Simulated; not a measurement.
A relaxed cell of Ag3Sb is given with its symmetry left out. The cell was found from a structure generator's guess, not taken from experiment.

Method: DFT PBE, scalar-relativistic, plane waves, PAW. Cutoff 420 eV, Γ-centred mesh, Gaussian smearing, no spin polarisation.

```cif
data_structure
_symmetry_space_group_name_H-M 'P 1'
_symmetry_Int_Tables_number 1
_cell_length_a 4.8974
_cell_length_b 4.8974
_cell_length_c 4.8974
_cell_angle_alpha 109.471
_cell_angle_beta 109.471
_cell_angle_gamma 109.471
_cell_volume 90.42
loop_
_atom_site_label
_atom_site_type_symbol
_atom_site_fract_x
_atom_site_fract_y
_atom_site_fract_z
_atom_site_occupancy
Ag1 Ag 0.00000 0.50000 0.50000 1
Ag2 Ag 0.50000 0.00000 0.50000 1
Ag3 Ag 0.50000 0.50000 0.00000 1
Sb1 Sb 0.00000 0.00000 0.00000 1
```

Formation energies are uncorrected and refer to the elements' standard structures at the same level.

Question: Find its symmetry and describe it.

Answer: Im-3m (No. 229). Conventional cell: a = 5.655 Å. Ag is surrounded by 2 Sb at 2.83 Å and 4 Ag at 2.83 Å; Sb is surrounded by 6 Ag at 2.83 Å.

Question: What is its formation energy per atom?

Answer: +0.21 eV/atom. A positive value: parting into the elements would lower its energy.

Question: Is it a metal?

Answer: There is no gap on the 12×12×12 mesh, but valence and conduction bands overlap by only 0.21 eV, so at this level it is a semimetal.

The last run used a 12×12×12 mesh for its 4-atom cell and Gaussian smearing of 0.10 eV. These runs have no spin–orbit coupling, which can matter for Sb. The zero gap may come from the functional, which often closes small gaps, or the cell may be a true semimetal. A structure relaxed within its symmetry needn't be a true minimum.

Wall time of the runs with 4 atoms in the input, where recorded: PBE single point, 2.3 s; PBE cell relaxation (2 runs), 8.6 to 30 s each. They ran on one thread of Intel Xeon Platinum 8259CL (Skylake/Cascade Lake). Launch command: `dft run input.yaml --threads 1 --pin off --max-ram 2048MiB --backend cpu --events-out ev --progress --plain --runs-dir out`. Each time covers all that its run computed. The hosts were shared, and the program was a development build.
